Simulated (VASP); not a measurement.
Input of a VASP 6.6.1 run:

The input INCAR:

```
PREC = Accurate ; ENCUT = 520
EDIFF = 1E-7 ; ISMEAR = 0
SIGMA = 0.1 ; LREAL = False
LASPH = True ; NELM = 100
ALGO = Fast ; ISIF = 2
LWAVE = False ; LCHARG = False
LDIPOL = True ; IDIPOL = 3
DIPOL = 0.5 0.5 0.500 ; GGA = PE
IVDW = 12 ; NBANDS = 22
```

The input KPOINTS:

```
regular mesh
0
Gamma
  15 15 1
```

Contents of POSCAR:

```
Nb2C
1.0
    3.0994053209      0.0000000000      0.0000000000
   -1.5497026605      2.6841637445      0.0000000000
    0.0000000000      0.0000000000     30.0000000000
Nb C
2 1
Direct
    0.3333333333      0.6666666667      0.5396165646
    0.6666666667      0.3333333333      0.4603834354
    0.0000000000      0.0000000000      0.5000000000
```

Potentials or basis: VASP PAW PBE potentials, release 64 (Nb_sv, C).

Command:

```console
$ cat potpaw_PBE.64/Nb_sv/POTCAR potpaw_PBE.64/C/POTCAR > POTCAR
$ mpirun -np 1 vasp_std > vasp.out
```

Question: Estimate the band gap on the k mesh.

Answer: None (metal or under the smearing width).

Question: What does it give for the dispersion energy per atom?

Answer: -0.321 eV.

Forces on the atoms (eV/Å):
```
Nb   0.000  0.000 -0.022
Nb   0.000  0.000  0.022
C    0.000  0.000  0.000
```

The PBE+D3(BJ) single point behind this (3 atoms in its input) took 5.3 min of wall time on one MPI rank of Intel Xeon 6975P-C (Granite Rapids). The host was shared, so the time is rough.
